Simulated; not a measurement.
## KLuSe₂ in the NaFeO2-type structure

Method: PBE, scalar-relativistic; no spin polarisation; PAW, 420 eV, Γ-centred 10×10×10 mesh, 0.05 eV Gaussian smearing; PAW files: the program's generated set soft_2.

```
K Lu Se
1.0
     2.07007    1.19515    7.66761
    -2.07007    1.19515    7.66761
     0.00000   -2.39031    7.66761
K Lu Se
1 1 2
Direct
  0.50000 0.50000 0.50000
  0.00000 0.00000 0.00000
  0.26602 0.26602 0.26602
  0.73398 0.73398 0.73398
```

The cell came from substitution into a structure type; whether the compound takes it is for experiment to say.

Path: Γ–T–H2 | H0–L–Γ–S0 | S2–F–Γ, with Γ = (0.000, 0.000, 0.000), T = (0.500, 0.500, 0.500), H2 = (0.817, 0.183, 0.500), H0 = (0.500, -0.183, 0.183), L = (0.500, 0.000, 0.000), S0 = (0.341, -0.341, 0.000), S2 = (0.659, 0.000, 0.341), F = (0.500, 0.000, 0.500) in reciprocal vectors of the calculation's cell.

Bands as a text map, energy in eV from the Fermi level (dashes), each leg drawn with the same width:
```
  4.86 |     **** **************  * **       ****** ******* *  
  4.57 |   ****  ** *********   *  *        ** *****      **** 
  4.29 |***    ******    **        ************    ********  **
  4.00 |                   ********        **         **   *   
  3.71 |*********  ***      *    ** ********          **** ****
  3.43 |      *** *   ** ***********        **    ****    *    
  3.14 |     *   *    ******      ***      *  ************  *  
  2.86 |    *                      **    *  **            **   
  2.57 |   *    *    *   *          **    *****            **  
  2.29 |***************** *          *******   ***          ***
  2.00 |  ****** ***       *        **  *         *         ** 
  1.71 |**                  *      *  **           *       *  *
  1.43 |                     ******                 *     *    
  1.14 |                                             ** **     
  0.86 |                                               *       
  0.57 |                                                       
  0.29 |                                                       
  0.00 |-------------------------------------------------------
 -0.29 |                                                       
 -0.57 |                                                       
 -0.86 |**                             *                      *
 -1.14 |  *******                    ** **                   * 
 -1.43 |***     **                 ********                ****
 -1.71 |   *     ***              ** *   ***              *    
 -2.00 |    **  ** **         ****         **       ******  *  
 -2.29 |      **  * *************   *       **********         
 -2.57 |************************************ ******************
 -2.86 |        *   *      *     * * *   *  *      *     ** *  
        Γ      T      HH       L       Γ       SS      F      Γ
```

(1) By these bands, is it a metal or an insulator, and if it has a gap, where are the band edges on this path?

Answer:

(1) An insulator with a gap of 1.99 eV on the path, the valence band topping at Γ and the conduction band bottoming at F; the smallest direct gap is 2.78 eV.

Formal charges K⁺, Lu³⁺, Se²⁻ balance and leave closed shells on every ion, so a band insulator is expected, and the gap is 1.99 eV.

Within 0.6 eV of the edges the projected states are 94 % Se 4p at the top of the valence band and 81 % Lu 5d at the bottom of the conduction band. The lowest excitation takes an electron from Se back to Lu, as in polar semiconductors.

Kohn–Sham gaps of semilocal functionals lie under measured ones, often by a third or more. No spin–orbit coupling, a notable omission for heavy elements.

Timing: the PBE single point behind this (4 atoms in its input) took 87 s of wall time on 2 threads of Arm Neoverse V1, with a peak memory of 1.3 GiB. Command: `dft run input.yaml --threads 2 --pin off --max-ram 2662MiB --backend cpu --events-out ev --progress --plain --runs-dir out`. The host was shared, so the time is rough. The program was a development build.
